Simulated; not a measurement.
An input (plane waves, PAW) for MoSi2-type EuF₂ that has something wrong with it:

```yaml
crystal:
  lattice:
    - [-1.7227231474, 1.7227231474, 3.7358730223]
    - [1.7227231474, -1.7227231474, 3.7358730223]
    - [1.7227231474, 1.7227231474, -3.7358730223]
  atoms:
    - { symbol: Eu, position: [0.0, 0.0, 0.0], spin: 7.0 }
    - { symbol: F, position: [0.3408044979, 0.3408044979, 0.0] }
    - { symbol: F, position: [0.6591955021, 0.6591955021, 0.0] }
basis:
  ecutwfc: 420
  ecutrho_ratio: 4
kpoints:
  mp_grid: { grid: [10, 10, 10] }
hamiltonian:
  xc: pbe
  hubbard: { sites: [{ species: Eu, l: f, u_eff: 6.0 }] }
scf:
  occupations: { method: gaussian, width: 0.05 }
  mixing: { algorithm: anderson, beta: 0.005, ndim: 1 }
  max_iter: 50
output:
  forces: true
  stress: true
magnetization:
  spin_polarized: true
```

Launched as:
```sh
dft run input.yaml --threads 2 --pin off --max-ram 2662MiB --backend cpu --events-out ev --progress --plain --runs-dir out
```

Task: What is wrong with it?

Result: Mixing far too weak. Against the sound input: scf.mixing: {"algorithm": "anderson", "beta": 0.005, "ndim": 1} (the cap on iterations is only a precaution).

What the program printed:

SCF trace (energy estimate counted from the last row; the run made several SCF loops, for ionic steps, more bands or searches for a lower state, numbered loop.iteration):
```
iteration  ΔE (eV)  density residual (eV)  M (μB)
      1.1    2.077                 4.80e0   7.000
      1.2    2.080                 4.74e0   7.000
      1.3    2.069                 4.67e0   7.000
      1.4    2.068                 4.61e0   7.000
      1.5    1.993                 4.55e0   7.000
      1.6    1.985                 4.49e0   7.000
      1.7    1.982                 4.42e0   7.000
      1.8    1.982                 4.36e0   7.000
      1.9    1.983                 4.30e0   7.000
     1.10    1.986                 4.24e0   7.000
     1.11    1.989                 4.18e0   7.000
        …        …                      …       …
     2.22   -0.038                 2.99e0   7.000
     2.23   -0.025                 2.95e0   7.000
     2.24   -0.012                 2.90e0   7.000
     2.25    0.000                 2.85e0   7.000
```

```
Error: did not converge after 25 iterations: dr2 = 2.85e0 (threshold 1.00e-7), under the density mixer `anderson`; raise `scf.max_iter`, which need not help a stalled SCF, or adjust the mixing (`scf.mixing`) or, under a smearing, its width (`scf.occupations.width`, in either direction: another width is another result); the search for the orbital order of the open f shells before this SCF and anything else that its step had solved at this geometry together took 25 of the 50 iterations of `scf.max_iter`; this SCF holds its density and magnetisation to the symmetry operations that it keeps, and cannot end on a state that breaks one of them: if the state sought breaks one, re-run with `crystal.symmetry.detect: false`, without `crystal.symmetry.time_reversal: true`, on a non-collinear deck whose state breaks time reversal, with `crystal.symmetry.time_reversal: false` beside it (there exact exchange …
```

The run ended without convergence. Run time: 40 s on 2 threads of Arm Neoverse V2 (shared host), peak memory 0.46 GiB. The run before the change (PBE+U (U_eff = 6 eV on Eu 4f), 420 eV, 10×10×10 mesh) gave:

| run | P (GPa) | gap on the mesh (eV) | cell moment (μB) | largest force component (eV/Å) |
| --- | --- | --- | --- | --- |
| sound | 0.1 | 2.03 | 7.00 | 0.001 |

The two runs also differ in their start: the sound one had the moments 7.46, 0.00, 0.00 μB typed, and went on from the state of an earlier run.

This is a trial structure; measured cells of the compound in the Crystallography Open Database are in space group Fm-3m.

Of that run: The run wasn't fully tested for a lower electronic state.
